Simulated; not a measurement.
All numbers below come from DFT PBE, scalar-relativistic, plane waves, PAW. All cells share a 420 eV cutoff and Γ-centred k meshes spaced at most about 0.3 Å⁻¹ (about 0.25 or finer for metals, 2π included). Cells run with spin keep no moment; the others have no spin polarisation.

Each guess is relaxed in cell and atoms at zero pressure, on a coarse mesh first where it starts far from rest and then on a converged one. The steps can't lower the symmetry of the start, but it can rise. Energies are static (0 K, no zero-point motion).

Two unrelaxed guesses for ScIn4:

A.

Space group Pm-3m (No. 221). a = 5.685 Å, b = 5.685 Å, c = 5.685 Å, α = 90.00°, β = 90.00°, γ = 90.00°
```
atom  site  symmetry       x       y       z
  Sc    1b      m-3m  0.5000  0.5000  0.5000
  In    3d    4/mm.m  0.5000  0.0000  0.0000
  In    1a      m-3m  0.0000  0.0000  0.0000
```

B.

Space group Pm-3m (No. 221). a = 5.287 Å, b = 5.287 Å, c = 5.287 Å, α = 90.00°, β = 90.00°, γ = 90.00°
```tsv
atom	site	symmetry	x	y	z
Sc	1a	m-3m	0.0000	0.0000	0.0000
In	3d	4/mm.m	0.5000	0.0000	0.0000
In	1b	m-3m	0.5000	0.5000	0.5000
```

**Question.** Which guess leads to the lower structure, and by how much?

**Answer.** B ends lower, by 165 meV/atom. A: Pm-3m at 36.8 Å³/atom → Pm-3m at 33.6 Å³/atom; B: Pm-3m at 29.6 Å³/atom → Pm-3m at 36.0 Å³/atom. Counting all near atoms (those within 1.25 times the shortest distance at each site; a plus sign parts nearer from farther groups; a slash parts the counts of unlike sites), the end of A has Sc 12+8, In 2/6 and the end of B has Sc 6, In 2/12+8. End of A. Conventional cell: a = 5.520 Å. Sc has 12 In at 3.90 Å; around In on a site of symmetry 4/mmm lie 2 In at 2.76 Å, 4 Sc at 3.90 Å and 8 In at 3.90 Å; around In on a site of symmetry m-3m lie 6 In at 2.76 Å. End of B. Conventional cell: a = 5.647 Å. Around Sc lie 6 In at 2.82 Å; In on a site of symmetry 4/mmm is surrounded by 2 Sc at 2.82 Å and 12 In at 3.99 Å; In on a site of symmetry m-3m is surrounded by 12 In at 3.99 Å (long against the sum of covalent radii).

Ends held by symmetry can be saddle points. Neither end is the lowest form computed: that has Sc and In ordered on fcc sites, space group P-1 (No. 2) and lies 0.55 eV/atom below the better end. Even the lowest of the cells shown lies +0.40 eV/atom against the elements. Some structure types and database cells were kept out of the candidates from the start, so a known form may be missing.
